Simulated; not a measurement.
Runs of the program on CrF2. Symmetry: P-3m1, No. 164, trigonal system. The conventional cell has a = 3.036 Å, b = 3.036 Å, c = 4.898 Å, α = 90.00°, β = 90.00°, γ = 120.00°. Around Cr (site symmetry -3m) lie 6 F at 2.14 Å. F (site symmetry 3m) is surrounded by 3 Cr at 2.14 Å. Measurements of this composition are mostly on another form, of space group No. 14.

```csv
task,level,cell,points for each segment of the path,gap on the mesh (eV),pressure (GPa),moment (μB),largest force (eV/Å)
band structure,RPBE,as given,14,none,5.3,4.00,0.87
band structure,PBE,as given,14,none,1.2,4.00,(c)
band structure,revPBE,as given,14,none,(b),4.00,0.93
band structure,LDA,as given,14,none,-8.2,4.00,(a)
relaxation of cell and atoms,revPBE+D3(BJ),relaxed,-,none,0.0,4.00,-
```

Alike in all rows: potentials or basis built-in PAW; spin collinear, ferromagnetic start; k mesh 7 × 7 × 5; cutoff (eV) 420; smearing fermi-dirac 0.05 eV.

**Question.** Estimate the missing entries.

**Answer.** (a) 1.58; (b) 4.4; (c) 1.06.

Caveats: a cell with one magnetic atom can't hold antiferromagnetic order, which such compounds often take; semilocal functionals often make such compounds metallic where correlation or magnetic order opens a gap, which also shifts bond lengths; the PAW data sets come from PBE, with cores solved anew for the run's functional, which leaves a small shift of forces and pressure (some runs); the potentials were made for another functional, which shifts forces and pressure (some runs); forces of over 1 eV/Å show positions far from the minimum, so gaps and moduli don't describe the material at rest (some runs); the plane-wave basis is chosen anew once the cell has moved, so the energies of steps on either side of that aren't comparable (some runs); pairwise dispersion overbinds metals, which lowers pressure and volume (some runs).

A k mesh can miss the band edges.

A gap of «none» marks a metal or a gap under the smearing width.

Not every run made on this cell is shown here.

Wall times with 3 atoms in the input: RPBE band structure, 3.6 s; PBE band structure, 3.6 s; LDA band structure, 4.5 s; revPBE band structure, 5 s; revPBE+D3(BJ) cell relaxation, 21 s. They ran on 2 threads of Arm Neoverse V2. Launch command: `dft run input.yaml --threads 2 --pin off --max-ram 5632MiB --backend cpu --events-out ev --progress --plain --runs-dir out`. This isn't a like-for-like benchmark. The hosts were shared, so the times are rough. The program was a development build.
